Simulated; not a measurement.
## Be2Cr: from a trial structure to a relaxed crystal

Level of theory: DFT PBE, scalar-relativistic, plane waves, PAW. Cutoff 420 eV, Γ-centred k mesh, Gaussian smearing, no spin polarisation in the final step.

The start puts Be2Cr on the cubic Laves (C15) structure type (Fd-3m, No. 227), with Cr in place of Mg, Be in place of Cu, at a guessed volume.

```
CELL_PARAMETERS angstrom
0.00000 3.06350 3.06350
3.06350 0.00000 3.06350
3.06350 3.06350 0.00000
ATOMIC_POSITIONS crystal
Be 0.62500 0.62500 0.62500
Be 0.12500 0.62500 0.62500
Be 0.62500 0.62500 0.12500
Be 0.62500 0.12500 0.62500
Cr 0.00000 0.00000 0.00000
Cr 0.25000 0.25000 0.25000
```

Cell and atoms relax at zero pressure; the relaxation can't lower the symmetry of the start. After a coarse first stage the cell is made exact in the group found at 0.06 Å.

Formation energies are uncorrected and refer to the elements' standard structures at the same level.

Question: Which crystal results?

Answer: It keeps Fd-3m (No. 227). The result has the cubic Laves (C15) structure. Conventional cell: a = 5.952 Å. Be is coordinated by 6 Be at 2.10 Å and 6 Cr at 2.47 Å; around Cr lie 12 Be at 2.47 Å and 4 Cr at 2.58 Å.

Space group Fd-3m:1 (No. 227). a = 5.952 Å, b = 5.952 Å, c = 5.952 Å, α = 90.00°, β = 90.00°, γ = 90.00°
```csv
atom,site,symmetry,x,y,z
Be,16c,.-3m,0.1250,0.1250,0.1250
Cr,8b,-43m,0.0000,0.0000,0.5000
```

Question: What are its volume, energy, density and gap?

Answer: The volume per atom is 8.79 Å³, the density is 4.41 g/cm³ and the energy over the elements is -0.22 eV/atom. The gap on the 12×12×12 mesh is 0 eV (a metal).

The final run used a 12×12×12 mesh on its 6-atom cell and 0.10 eV smearing. For metals, differences of a few meV/atom aren't resolved. A structure relaxed within its symmetry needn't be a true minimum.

Cost: 4 runs of about 0.67 core-minutes in all, on Arm Neoverse V1 (shared hosts).